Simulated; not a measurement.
MnF2: PBEsol and r2SCAN

```yaml
crystal:
  lattice:
    - [4.94302, 0.00000, 0.00000]
    - [0.00000, 4.94302, 0.00000]
    - [0.00000, 0.00000, 3.24930]
  atoms:
    - { symbol: Mn, position: [0.00000, 0.00000, 0.00000] }
    - { symbol: Mn, position: [0.50000, 0.50000, 0.50000] }
    - { symbol: F, position: [0.30400, 0.30400, 0.00000] }
    - { symbol: F, position: [0.69600, 0.69600, 0.00000] }
    - { symbol: F, position: [0.80400, 0.19600, 0.50000] }
    - { symbol: F, position: [0.19600, 0.80400, 0.50000] }
```

First run. Computed with plane-wave PAW DFT: PBEsol, 420 eV cutoff, 5×5×7 Γ-centred mesh, fermi-dirac occupations of width 0.015 eV. Spin: collinear. Moments: Mn1 +4.2, Mn2 -4.2 μB in small spheres round the atoms.

Second run. All energies were calculated with an electronic-structure code (r2SCAN; 500 eV; 5×5×7 Γ-centred mesh; fermi-dirac occupations of width 0.011 eV). Spin: collinear. Both are single points on the same atoms.

**Question.** How do the results differ?

**Answer.** The two runs give:

```
                   quantity  PBEsol  r2SCAN
gap over mesh and path (eV)    2.01    2.97
             pressure (GPa)    -2.3    -1.2
 formation energy (eV/atom)  -2.216  -2.927
       net moment (μB/cell)    0.00    0.00
       largest force (eV/Å)    0.02    0.04
     Bader charge of Mn (e)   +1.58   +1.64
      Bader charge of F (e)   -0.79   -0.82
```

The gap opens by 0.96 eV. The second level makes the bonding more ionic: Mn goes from +1.58 to +1.64 e. At this fixed cell the pressure rises by 1.0 GPa, so the second level wants a larger volume than the first. The second run's moments: Mn1 +4.3, Mn2 -4.3 μB in small spheres round the atoms.

Origin of the cell: a known structure type with other elements put in, at an estimated volume. An invented cell need not be a known compound.

Caveats: the cell is not relaxed; formation energies are at zero smearing against the elements' usual phases under the same functional, gases as free molecules; pressure is positive in compression.

Timing: of two timed runs behind this (inputs of 6 atoms), the shorter took 46 s of wall time and the longer 1.9 min, on one thread (processor not recorded). The program was a development build.
